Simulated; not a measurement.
All numbers below come from DFT PBE, scalar-relativistic, plane waves, PAW. All cells share a 420 eV cutoff and Γ-centred k meshes spaced about 0.3 Å⁻¹ or finer (0.25 for metals, 2π included). No spin polarisation.

Temperature and zero-point effects are left out.

Two relaxed structures of Hf2Cl5:

A.

```xyz
7
Lattice="3.7151 -6.8119 0.0000 3.7151 6.8119 0.0000 -1.2703 0.0000 4.1591" Properties=species:S:1:pos:R:3 pbc="T T T"
Hf    2.4464    0.0000    0.7491
Hf    3.7134    0.0000    3.4100
Cl    0.0000    0.0000    0.0000
Cl    4.4584    1.5345    1.3636
Cl    1.7014    1.5345    2.7954
Cl    1.7014   -1.5345    2.7954
Cl    4.4584   -1.5345    1.3636
```

B.

```xyz
7
Lattice="2.5136 -7.2742 0.0000 2.5136 7.2742 0.0000 0.0000 0.0000 4.9795" Properties=species:S:1:pos:R:3 pbc="T T T"
Hf    2.5136    4.6892    0.0000
Hf    2.5136   -4.6892    0.0000
Cl    2.5136    4.7907    2.4897
Cl    2.5136   -4.7907    2.4897
Cl    0.0000    0.0000    0.0000
Cl    2.5136    2.1242    0.0000
Cl    2.5136   -2.1242    0.0000
```

Question: Which is lower in energy, and by how much?

Answer: A is lower, by 35 meV/atom. A has space group C2/m (No. 12), 30.1 Å³/atom and no gap on its mesh; B has space group Cmmm (No. 65), 26.0 Å³/atom and no gap. Counting Cl atoms around Hf (those within 1.25 times the shortest such distance or 1.15 times the sum of covalent radii, 1.27 where that leaves under three), A has Hf 7 and B has Hf 6. Both come from trial cells of a structure search.

Weakly bound directions are ill-defined at this level, which has no dispersion term (C2/m), and this can change margins and order among such cells. These runs have no spin–orbit coupling, which can matter for Hf. In C2/m, Cmmm an odd number of electrons in the primitive cell allows no gap without spin; a larger cell or a magnetic state could open one. With atoms moved at random, A came back. B had no clear such test and can be a saddle point.

Wall times, where recorded: PBE cell relaxation (2 runs, 7 atoms), 1.9 to 5.2 min each on one thread; PBE phonon run, 19 min on 3 threads. They ran on Arm Neoverse V2. Launch command of the longest: `dft run input.yaml --threads 3 --pin off --max-ram 7680MiB --backend cpu --events-out ev --progress --plain --runs-dir out`. This isn't a like-for-like benchmark. The hosts were shared, so the times are rough. The program was a development build.
